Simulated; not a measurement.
# ScPt3 (AuCu3 type): other levels of theory at one geometry

An exercise on one series of results from a longer session: the logs are not shown, and one member is left open.

Program: an electronic-structure code. Level of theory: DFT at several levels, plane waves, PAW. These are calculated values, not measurements.

## The system as given

The structure is cubic, space group Pm-3m (No. 221). The conventional cell has a = 4.006 Å, b = 4.006 Å, c = 4.006 Å, α = 90.00°, β = 90.00°, γ = 90.00°. Around Sc (site symmetry m-3m) lie 12 Pt at 2.83 Å. Around Pt (site symmetry 4/mmm) lie 4 Sc at 2.83 Å and 8 Pt at 2.83 Å.

Coordinates:

```
CELL_PARAMETERS angstrom
4.00641 0.00000 0.00000
0.00000 4.00641 0.00000
0.00000 0.00000 4.00641
ATOMIC_POSITIONS crystal
Sc 0.00000 0.00000 0.00000
Pt 0.00000 0.50000 0.50000
Pt 0.50000 0.50000 0.00000
Pt 0.50000 0.00000 0.50000
```

An earlier run at PBE left this cell at 16.077 Å³/atom and -0.01 GPa (8×8×8 mesh), metallic.

Levels to run: PBE+SOC; r²SCAN; PBEsol; LDA. Hardware: 2 threads of Arm Neoverse V1, shared host.

Set-up of the first run:

The input, input.yaml:

```yaml
crystal:
  lattice:
    - [4.0064100507, 0.0, 0.0]
    - [0.0, 4.0064100507, 0.0]
    - [0.0, 0.0, 4.0064100507]
  atoms:
    - { symbol: Sc, position: [0.0, 0.0, 0.0] }
    - { symbol: Pt, position: [0.0, 0.5, 0.5] }
    - { symbol: Pt, position: [0.5, 0.5, 0.0] }
    - { symbol: Pt, position: [0.5, 0.0, 0.5] }
basis:
  ecutwfc: 420
  ecutrho_ratio: 4
kpoints:
  mp_grid: { grid: [8, 8, 8] }
hamiltonian:
  xc: pbe
scf:
  occupations: { method: gaussian, width: 0.05 }
output:
  forces: true
  stress: true
  eigenvalues: true
  populations: true
  dos: { projected: true, de: 0.02 }
  write_density: true
  write_potential: true
  elf: true
  volumetric_format: npy
magnetization:
  noncollinear: true
  spin_orbit: true
```

Command:

```sh
$ dft run input.yaml --threads 2 --pin off --max-ram 2662MiB --backend cpu --events-out ev --progress --plain --runs-dir out
```

Among the steps run: PBE+SOC; r²SCAN; PBEsol; LDA.

One of the session's tables, all rows but one given; the rest of the session is left out.

| level | pressure (GPa) |
| --- | --- |
| PBE | 0.0 |
| LDA | -13.2 |
| PBEsol | ? |
| PBE+SOC | -0.6 |
| r²SCAN | -4.2 |

Q: Estimate the row for PBEsol from the others.

**Answer.** pressure (GPa): -8.4. In the column «pressure (GPa)» it lies between LDA (-13.2) and r²SCAN (-4.2).

The pressure runs from -13.2 GPa (LDA) to 0.0 GPa (PBE); a negative pressure means that level wants a smaller cell, a positive one a larger cell. Total energies of different levels have different zeros and can't be compared.

Wall time of the runs with 4 atoms in the input: LDA single point, 3 s; PBEsol single point, 3 s; r2SCAN single point, 7.2 s; PBE single point, 22 s; PBE single point with spin-orbit coupling, 30 s. They ran on 2 threads of Arm Neoverse V1. Each time covers all that its run computed. The machines were shared, so the times are rough. The program was a development build.
